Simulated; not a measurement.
**LaSe: settings compared**

Launch command:

```bash
dft run input.yaml --threads 1 --pin off --max-ram 2560MiB --backend cpu --events-out ev --progress --plain --runs-dir out
```

The input file (plane waves):

```yaml
crystal:
  lattice:
    - [0.0, 3.063751, 3.063751]
    - [3.063751, 0.0, 3.063751]
    - [3.063751, 3.063751, 0.0]
  atoms:
    - { symbol: La, position: [0.0, 0.0, 0.0] }
    - { symbol: Se, position: [0.5, 0.5, 0.5] }
  symmetry: { tolerance: 0.0003 }
kpoints:
  mp_grid: { grid: [5, 5, 5], shift: [0, 0, 0] }
magnetization:
  spin_polarized: false
scf:
  occupations: { method: fermi_dirac, width: 0.0426 }
hamiltonian:
  pseudopotentials: { kind: paw }
  xc: pbe
basis:
  ecutwfc: 420
output:
  forces: true
  stress: true
  eigenvalues: true
relax:
  max_steps: 40
  cell: {}
```

Origin of the cell: a known structure type with other elements, at an estimated volume, so it need not be a known compound.

Output of this run (shortened):

```
Pseudopotentials: kind: paw
Pseudopotential: La, paw, valence charge 11, recommended cutoff 420 eV (normal), La.paw
Pseudopotential: Se, paw, valence charge 16, recommended cutoff 420 eV (normal), Se.paw
Functional definition: PBE
  exchange = pbe_x(kappa = kappa, mu = beta*pi^2/3)
  correlation = pbe_c(beta = beta)
Crystal: 2 atoms, lattice volume = 57.516 Å³
Basis set: ecut = 420 eV, 1139 PW (Γ), exchange–correlation on 60×60×60 points (8 copies of the dense FFT grid, shifted against one another)
Bands: 18, of which v1, the nominal top of the filled ones, is band 14 counted from 1 (13 counted from 0)
Symmetry: 48 space group operations
Space group: Fm-3m (ITA 225), of the structure as read, at distance tolerance 1.2e-3 Å
k-points: 10 of 125
[… 4 lines left out …]
Initial density: superposition of atomic densities (neutral atoms: chi_scale 0, normalization atom), corrected by the library's trained network
Functional: x = pbe(κ = 0.804, μ = 0.219515), c = pbe(β = 0.066725)
SCF iter   1: F=—  HF=-11723.172815 eV  Δρ=1.27e-3  dr2=9.55e-4
SCF iter   2: F=—  HF=-11723.172190 eV  Δρ=4.24e-4  dr2=1.03e-4
SCF iter   3: F=—  HF=-11723.172204 eV  Δρ=2.28e-4  dr2=2.08e-5
SCF iter   4: F=—  HF=-11723.172212 eV  Δρ=1.09e-4  dr2=3.56e-6
SCF iter   5: F=—  HF=-11723.172217 eV  Δρ=2.84e-5  dr2=2.62e-7
SCF iter   6: F=-11723.172217 eV  HF=-11723.172217 eV  Δρ=6.18e-6  dr2=1.27e-8
relax step   1: F+E_penalty+E_count = -11723.172217 eV  Δ(F+E_penalty+E_count) = +0.000e0 eV  max|allowed force component| = 0.0 eV/Å  Δτ_max = 0.0000 Å  P = -0.696 GPa  Ω = 57.516 Å³  (6 SCF […]
relax step   2: F+E_penalty+E_count = -11723.172470 eV  Δ(F+E_penalty+E_count) = -2.531e-4 eV  max|allowed force component| = 0.0 eV/Å  Δτ_max = 0.0000 Å  P = +0.661 GPa  Ω = 56.388 Å³  energ […]
relax step   3: F+E_penalty+E_count = -11723.173541 eV  Δ(F+E_penalty+E_count) = -1.071e-3 eV  max|allowed force component| = 0.0 eV/Å  Δτ_max = 0.0000 Å  P = -0.012 GPa  Ω = 56.932 Å³  energ […]
relax step   4: F+E_penalty+E_count = -11723.173523 eV  Δ(F+E_penalty+E_count) = +1.801e-5 eV  max|allowed force component| = 0.0 eV/Å  Δτ_max = 0.0000 Å  P = -0.012 GPa  Ω = 56.932 Å³  stress off target by 1.17e-2 GPa […]
SCF 4 converged in 5 iterations: F = -11723.173523 eV  dr2 = 1.49e-11
basis re-selected at this cell: Δ(F+E_penalty+E_count) = +1.801e-5 eV, ΔP = +0.000 GPa vs the last step (what re-selecting the basis moved, of the pressure what is left beyond the Pulay corre […]
SCF converged after 5 iterations
Free energy (F): -11723.173523 eV
Harris-Foulkes:  -11723.173523 eV  (|F-HF|=1.27e-11)
Internal energy: -11723.161269 eV  (E = F + TS)
E sigma→0 (E₀):  -11723.167396 eV
Entropy (-TS):   -0.012254 eV (-6.127 meV/atom)
Fermi energy:    11.874844 eV
--- Per-component energies (eV) ---
  E_band       = -385.226599
  E_kinetic    = 311.715122
  E_local      = -2839.540227  (includes V_loc(G=0)·N_el)
  E_nonlocal   = -499.325309
  E_hartree    = 1367.139288
  E_xc         = -244.424200
  E_vxc        = -247.017850  (∫ρ·V_xc dr)
  E_paw        = -7328.567702  (= ΣΔE_a)
  E_vpaw       = 154.663647  (= ΣTr[D̂ρ^β])
  E_aug_tail   = -0.000594  (compensation charges beyond the density's cutoff)
  E_ewald      = -2490.157648
  E_smearing   = -0.012254  (= −TS)
  Σ components = -11723.173523   (vs F -11723.173523, Δ=0.00e0)
--- Forces (eV/Å), atoms counted from 1 ---
  atom   1  La    -0.000000    -0.000000    -0.000000
  atom   2  Se     0.000000    -0.000000     0.000000
  max |Σ_I F_I| component: 0.0 eV/Å
--- Stress (GPa, compression-positive) ---
       -0.011749      -0.000000      -0.000000
       -0.000000      -0.011749       0.000000
       -0.000000       0.000000      -0.011749
  P = ⅓ Tr σ = -0.0117 GPa (-0.117 kbar)
--- Relaxed structure (3 steps of the walk, 3 accepted, 1 SCFs on fresh bases) ---
  F+E_penalty+E_count = -11723.173523 eV   max|allowed force component| = 0.0 eV/Å   (the final SCF, on the basis selected at the relaxed cell)
  cell:  # Å, volume = 56.9319 Å³
    - [0.0, 3.053340, 3.053340]
    - [3.053340, 0.0, 3.053340]
    - [3.053340, 3.053340, 0.0]
  atoms:
    - { symbol: La, position: [0.0, 0.0, 0.0] }
    - { symbol: Se, position: [0.5, 0.5, 0.5] }
```

The same input was run again with these changes:

1. `accuracy` default → high
2. `hamiltonian.hubbard` default → { sites: [{ species: La, l: f, u_eff: 2.0 }], double_counting: fll }; `scf.initial_density.chi_scale` default → 0.3; `hamiltonian.xc` pbe → r2scan
3. `scf.convergence.dr2_threshold` default → 0.0001
4. `scf.initial_density.chi_scale` default → 0.1; `basis.ecutrho_ratio` default → 4

```csv
run,end,SCF iterations,volume (Å³/atom),max force component (eV/Å),moment (μB),ΔE(σ→0) (meV/atom)
base,converged,20,28.47,0.000,–,0
1,converged,20,28.47,0.000,–,0.00
2,converged,28,28.62,0.000,–,–
3,converged,13,28.47,0.000,–,0.00
4,converged,24,28.47,0.000,–,0.00
```

Energies are compared only where functional, datasets, charge and starting cell are the same.

Caveats of the base run: no moments, though an odd count or open d shells may carry them; no spin-orbit coupling, though heavy elements are present; the k mesh is coarse if the cell is a metal; the relaxation held the start's symmetry, so the end may be a saddle point.

Run 2: the cutoff lies below the datasets' advice.
Run 3: the SCF threshold is loose for forces; the printed levels are not confirmed.

Time of the base run: 4 s of wall time on 1 CPU thread(s) of a shared host, from the program's own first density.
